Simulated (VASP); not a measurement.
Crystal: CrTe.

```xyz
2
Lattice="0.0000 2.9897 2.9897 2.9897 0.0000 2.9897 2.9897 2.9897 0.0000" Properties=species:S:1:pos:R:3 pbc="T T T"
Cr    2.9897    2.9897    2.9897
Te    0.0000    0.0000    0.0000
```

The cell comes from a database or a generator and needn't be the stable form of this composition.

Base run:

| Quantity | Value |
| --- | --- |
| Program | VASP 6.6.1 |
| Functional | PBE |
| Potentials or basis | VASP PAW PBE potentials, release 64 (Cr_pv, Te) |
| Cutoff | 520 eV |
| k mesh | 6 × 6 × 6 |
| Occupations | gaussian, width 0.05 eV |
| Spin | collinear spin, ferromagnetic start |
| Starting moments | [3.0, 0.0] μB |
| Hubbard terms | Cr d U = 5 eV |

Its results: band gap on the k mesh none (metal or under the smearing width); pressure -2.8 GPa; net moment 4.00 μB per cell; site moments Cr +4.11; Te -0.30 μB.

Task: The run is repeated on the same cell with these changes: hubbard terms from Cr d U = 5 eV to Cr d U = 6 eV; further incar settings from ALGO = Fast; EDIFF = 1e-07; NBANDS = 20 to ALGO = Normal; EDIFF = 1e-07. What comes out?

Result: Band gap on the k mesh none (metal or under the smearing width); pressure -2.3 GPa; net moment 4.00 μB per cell; site moments Cr +4.16; Te -0.33 μB.

Caveats: a cell with one magnetic atom can't hold antiferromagnetic order, which such compounds often take; the U is typed as a test and isn't derived for this compound.

Cost: of two timed runs behind this (PBE+U single point; inputs of 2 atoms), the shorter needed 36 s of wall time and the longer 49 s, on one MPI rank of Intel Xeon Platinum 8488C (Sapphire Rapids). Launch command: `mpirun -np 1 vasp_std > vasp.out`. The hosts were shared with other jobs.
